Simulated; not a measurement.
# TlBiS2: a single-point run

Wanted: a converged single-point run for TlBiS2, and a check of what comes out. The structure is shown as the input types it. The cell is built on a prototype (ordering on rocksalt) and needn't be the phase found in nature.

Program: an electronic-structure code. Level of theory: density functional or hybrid calculation with the settings of its input, plane waves (as first typed). These are calculated values, not measurements.

1 further run of the same task is left out (for a known fault of the program).

## 1. Starting point

Symmetry: R-3m, No. 166, trigonal system. Conventional cell: a = 4.123 Å, b = 4.123 Å, c = 22.255 Å, α = 90.00°, β = 90.00°, γ = 120.00°. Around Tl (site symmetry -3m) lie 6 S at 3.20 Å. Bi (site symmetry -3m) has 6 S at 2.85 Å as nearest neighbours. Around S (site symmetry 3m) lie 3 Bi at 2.85 Å and 3 Tl at 3.20 Å.

Structure file:

```cif
data_structure
_symmetry_space_group_name_H-M 'R-3m:H'
_symmetry_Int_Tables_number 166
_cell_length_a 4.1230
_cell_length_b 4.1230
_cell_length_c 22.2548
_cell_angle_alpha 90.000
_cell_angle_beta 90.000
_cell_angle_gamma 120.000
_cell_volume 327.62
loop_
_atom_site_label
_atom_site_type_symbol
_atom_site_symmetry_multiplicity
_atom_site_Wyckoff_symbol
_atom_site_fract_x
_atom_site_fract_y
_atom_site_fract_z
_atom_site_occupancy
Tl1 Tl 3 a 0.00000 0.00000 0.00000 1
Bi1 Bi 3 b 0.66667 0.33333 0.83333 1
S1 S 6 c 0.33333 0.66667 0.90360 1
```

## 2. Running it

File input.yaml:

```yaml
crystal:
  lattice:
    - [2.0614890848, 1.1902012781, 7.4182535731]
    - [-2.0614890848, 1.1902012781, 7.4182535731]
    - [0.0, -2.3804025561, 7.4182535731]
  atoms:
    - { symbol: Tl, position: [1.0, 0.0, 0.0] }
    - { symbol: Bi, position: [0.5, 0.5, 0.5] }
    - { symbol: S, position: [0.2369377339, 0.2369377339, 0.2369377339] }
    - { symbol: S, position: [0.7630622661, 0.7630622661, 0.7630622661] }
kpoints:
  mp_grid: { grid: [6, 6, 6] }
hamiltonian:
  xc: r2scan
scf:
  occupations: { method: fixed }
  n_extra_bands: 5
  max_iter: 99
output:
  forces: true
  stress: true
  eigenvalues: true
basis:
  ecutrho_ratio: 1
```

The run is started by

```bash
$ dft run input.yaml --threads 4 --pin off --max-ram 3686MiB --backend cpu --events-out ev --progress --plain --runs-dir out
```

**Question.** How will this run end, and is anything wrong with its input?

The program finished normally, with warnings (cutoff below recommended). Its log warns: «basis.ecutrho_ratio = 1 (ecutrho = 500 eV) is below the records' recommended 2000 eV»

In the input, basis.ecutrho_ratio is 1. The density cutoff must be at least four times the energy cutoff of the waves.

Run again and compare: delete basis.ecutrho_ratio (the default then holds).

Timing: of two timed runs behind this (inputs of 4 atoms), the shorter took 4.8 s of wall time and the longer 5 s, on 4 threads of Arm Neoverse V1. Of these: r2SCAN single point, 5 s. The hosts were shared, so the times are rough. The program was a development build.
